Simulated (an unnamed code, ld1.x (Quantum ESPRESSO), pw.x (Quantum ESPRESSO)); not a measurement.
## manganese: does the ultrasoft potential hold in the solid?

ld1.x (Quantum ESPRESSO) 7.5 input, shortened:

```
&input
   title='Mn', zed=25., rel=1, dft='PBE', iswitch=3,
   config='[Ar] 3d5 4s2 4p0'
 /
 &inputp
   pseudotype=3, tm=.true., lloc=-1, rcloc=2.35,
   nlcc=.false.,
   which_augfun='PSQ', rmatch_augfun_nc=.true.
 /
6
4S  1  0   2.00   0.00  2.85  3.05  0.0
4S  1  0   0.00   0.05  2.85  3.05  0.0
4P  2  1   0.00   0.00  2.60  3.58  0.0
4P  2  1   0.00   4.40  2.60  3.58  0.0
3D  3  2   5.00   0.00  1.65  1.80  0.0
3D  3  2   0.00  -0.15  1.65  1.80  0.0
 &test
   configts(1)='3d5 4s2 4p0'
 /
```

Atomic tests: cutoffs needed: 35 Ry and 50 Ry (the cutoffs (Ry, on a coarse ladder) from which the occupation-weighted sum of valence levels, in a spherical-Bessel basis at the reference potential, stays within 10 and 1 mRy of its value at 400 Ry); ghost test: no extra level below or beside the all-electron valence levels (s, p, d, f tested) (spherical-Bessel basis up to 400 Ry, 20 bohr box); configuration tests: test run stopped at test 5 of 7 (negative rho), 1 before it not solved.

Crystal test: bcc Mn in pw.x 7.5, no spin, 16³ k-points, Fermi–Dirac smearing 0.01 Ry, cutoffs 60/480 Ry. The lattice is a test structure that the element need not adopt, and mesh and smearing are coarse. Spin polarisation and strong correlation are left out, which matters for this element.

pw.x input:

```
&control
  calculation='scf', prefix='x', pseudo_dir='./', outdir='./tmp', tstress=.true., disk_io='low'
/
&system
  ibrav=0, nat=1, ntyp=1, ecutwfc=60, ecutrho=480, nbnd=11,
  occupations='smearing', smearing='fd', degauss=0.01
/
&electrons
  conv_thr=1e-09, mixing_beta=0.4, electron_maxstep=70
/
ATOMIC_SPECIES
Mn 1.0 Mn.UPF
CELL_PARAMETERS angstrom
  -1.39290629 1.39290629 1.39290629
  1.39290629 -1.39290629 1.39290629
  1.39290629 1.39290629 -1.39290629
ATOMIC_POSITIONS crystal
Mn 0.0000 0.0000 0.0000
K_POINTS automatic
16 16 16 0 0 0
```

```bash
pw.x < Mn.scf.in > Mn.scf.out
```

Q: How does the run end?

A: Failed: no self-consistency to 1e-9 Ry within 70 iterations. The largest radius (3.58 bohr) exceeds half the bond length (2.28 bohr), so the spheres overlap, which is one possible source of error among others. Atomic configuration tests: test run stopped at test 5 of 7 (negative rho), 1 before it not solved. The log shows:

```
     lattice parameter (alat)  =       4.5591  a.u.
     unit-cell volume          =      72.9495 (a.u.)^3
     number of electrons       =         7.00
     number of Kohn-Sham states=           11
     kinetic-energy cutoff     =      60.0000  Ry
     charge density cutoff     =     480.0000  Ry
     scf convergence threshold =      1.0E-09
     Exchange-correlation= PBE
     number of k points=   145  Fermi-Dirac smearing, width (Ry)=  0.0100
     iteration #  1     ecut=    60.00 Ry     beta= 0.40
     total energy              =     -30.97495898 Ry
     estimated scf accuracy    <       0.12679057 Ry
     iteration #  2     ecut=    60.00 Ry     beta= 0.40
     total energy              =     -30.98548510 Ry
     estimated scf accuracy    <       0.15814562 Ry
     iteration #  3     ecut=    60.00 Ry     beta= 0.40
     negative rho (up, down):  4.082E-02 0.000E+00
     total energy              =     -31.03088997 Ry
     estimated scf accuracy    <       0.07203390 Ry
     iteration #  4     ecut=    60.00 Ry     beta= 0.40
     negative rho (up, down):  6.675E-03 0.000E+00
     total energy              =     -31.34754569 Ry
     estimated scf accuracy    <      22.94062797 Ry
     [... 62 iterations left out ...]
     iteration # 67     ecut=    60.00 Ry     beta= 0.40
     negative rho (up, down):  7.862E-03 0.000E+00
     total energy              =     -30.89582493 Ry
     estimated scf accuracy    <       0.41514464 Ry
     iteration # 68     ecut=    60.00 Ry     beta= 0.40
     total energy              =     -30.74357693 Ry
     estimated scf accuracy    <       1.22820453 Ry
     iteration # 69     ecut=    60.00 Ry     beta= 0.40
     total energy              =     -30.95177778 Ry
     estimated scf accuracy    <       0.07026246 Ry
     iteration # 70     ecut=    60.00 Ry     beta= 0.40
     negative rho (up, down):  1.821E-03 0.000E+00
     total energy              =     -30.96761049 Ry
     estimated scf accuracy    <       0.06447408 Ry
     convergence NOT achieved after  70 iterations: stopping
```
